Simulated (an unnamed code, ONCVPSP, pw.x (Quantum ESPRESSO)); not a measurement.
## Hf (Z = 72): does the ONCV potential hold in the solid?

hafnium (Hf), optimised norm-conserving Vanderbilt (ONCV), made with ONCVPSP 4.0.1.1 (patched build) (PBE, scalar-relativistic). Core [Kr] 4d10 4f14, reference 5s2 5p6 5d2 6s0.5 (charge +1.5). Waves: 5s+6s: rc 2.38 bohr, ncon 4, nbas 7, qcut 7 1/bohr, 2 projectors; 5p: rc 1.85 bohr, ncon 3, nbas 6, qcut 8.5 1/bohr, 3 projectors, debl 2.9 Ha; 5d: rc 2.35 bohr, ncon 5, nbas 9, qcut 5.2 1/bohr, 3 projectors, debl 1.6 Ha. Local part: polynomial inside 1.45 bohr (lpopt 5, dvloc0 6 Ha). Core correction: Teter function, fcfact 5.25, rcfact 1.35.

Atomic tests: cutoffs needed: 20 Ha and 25 Ha (the cutoffs (Ha) at which the residual kinetic energy of the hardest occupied pseudo-wave falls to 1 and 0.1 mHa per electron); ghost test: no bound ghost flagged; no localised positive-energy state flagged; largest excitation error: -721 meV (all-electron minus pseudo) for 5s1 5p6 5d2 6s2, out of 4 test configurations.

Crystal test: bcc Hf in pw.x 7.5, no spin, 13³ k-points, Fermi–Dirac smearing 0.01 Ry, cutoffs 60/240 Ry. The reference is all-electron LAPW (unnamed code) with the same functional, mesh and smearing; V0 and B0 come from Birch–Murnaghan fits to the pressures at five volumes. Errors are pseudo minus all-electron; Δ is the rms difference of the E(V) curves that follow from these fits, minima aligned, over ±6 % about the mean V0. Mesh and smearing are coarse, so the numbers serve the comparison and aren't converged zero-temperature values; the lattice is a test structure that the element need not adopt.

| V (Å³/atom) | P all-electron (GPa) | P pseudo (GPa) |
| --- | --- | --- |
| 21.255 | 5.72 | 1.51 |
| 21.815 | 2.83 | -1.06 |
| 22.374 | 0.21 | -3.37 |
| 22.933 | -2.14 | -5.45 |
| 23.493 | -4.26 | -7.33 |

All-electron: a0 = 3.553 Å (V0 = 22.42 Å³/atom), B0 = 98.4 GPa.

Pseudopotential: mean pressure error (GPa): -3.61; a0 (Å): 3.508; a0 error (%): -1.27; B0 error (%): -0.3; Δ (meV/atom): 18.2. This is a poor potential for the solid.

**Question.** At the middle volume, how do free energy and pressure move when the wave cutoff is lowered (ecutrho kept at four times it)?

**Answer.**

| cutoff (Ry) | shift of F (meV/atom) | shift of P (GPa) |
| --- | --- | --- |
| 27 | +1293.6 | -16.88 |
| 36 | +376.4 | -11.07 |
| 48 | +31.0 | -1.69 |

The run at the middle volume (84 k-points, 9 iterations) took about 12 s on one core of a shared host (Intel(R) Xeon(R) 6975P-C, 192 threads, 756 GiB, load 111).
